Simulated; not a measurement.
The calculation used an electronic-structure code, DFT PBE, scalar-relativistic, plane waves, PAW. Settings: cutoff 420 eV, Γ-centred meshes spaced at most about 0.3 Å⁻¹, and about 0.25 Å⁻¹ or finer for metals (2π included), Gaussian smearing. No spin polarisation in the final relaxations.

These are static total energies at zero pressure.

Two relaxed structures of Te2Pd3:

A.

Space group P6/mmm (No. 191). a = 5.033 Å, b = 5.033 Å, c = 5.261 Å, α = 90.00°, β = 90.00°, γ = 120.00°
```json
{"atom": "Te", "site": "2d", "symmetry": "-6m2", "x": "0.3333", "y": "0.6667", "z": "0.5000"}
{"atom": "Pd", "site": "1a", "symmetry": "6/mmm", "x": "0.0000", "y": "0.0000", "z": "0.0000"}
{"atom": "Pd", "site": "2c", "symmetry": "-6m2", "x": "0.3333", "y": "0.6667", "z": "0.0000"}
```

B.

Space group I4/mmm (No. 139). a = 5.283 Å, b = 5.283 Å, c = 8.460 Å, α = 90.00°, β = 90.00°, γ = 90.00°
```csv
atom,site,symmetry,x,y,z
Te,4e,4mm,0.5000,0.5000,0.3081
Pd,4d,-4m2,0.0000,0.5000,0.2500
Pd,2b,4/mmm,0.5000,0.5000,0.0000
```

Problem. Which would you expect to be lower, and how large is the difference?

Solution. B is lower, by 245 meV/atom. A has space group P6/mmm (No. 191), 23.1 Å³/atom and no gap on its mesh; B has space group I4/mmm (No. 139), 23.6 Å³/atom and no gap. Counting Te atoms around Pd (those within 1.25 times the shortest such distance or 1.15 times the sum of covalent radii; the shortest distance is added where it is long for a bond; a slash parts the counts of unlike sites), A has Pd 2/12 from 3.9 Å and B has Pd 2/4. A holds Te–Te nets (shortest 2.91 Å); in B the shortest Te–Te distance is 3.25 Å, near bonding range too. Both come from invented guesses.

These runs have no spin–orbit coupling, which can matter for Te. Cells relaxed within their symmetry can be saddle points.

Of two of the runs behind this (PBE cell relaxation; inputs of 5 atoms), the shorter needed 1.9 min of wall time and the longer 2.2 min, on one thread of Intel Xeon at 2.7 GHz. Launch command: `dft run input.yaml --threads 1 --pin off --max-ram 2560MiB --backend cpu --events-out ev --progress --plain --runs-dir out`. The hosts were shared, and the program was a development build.
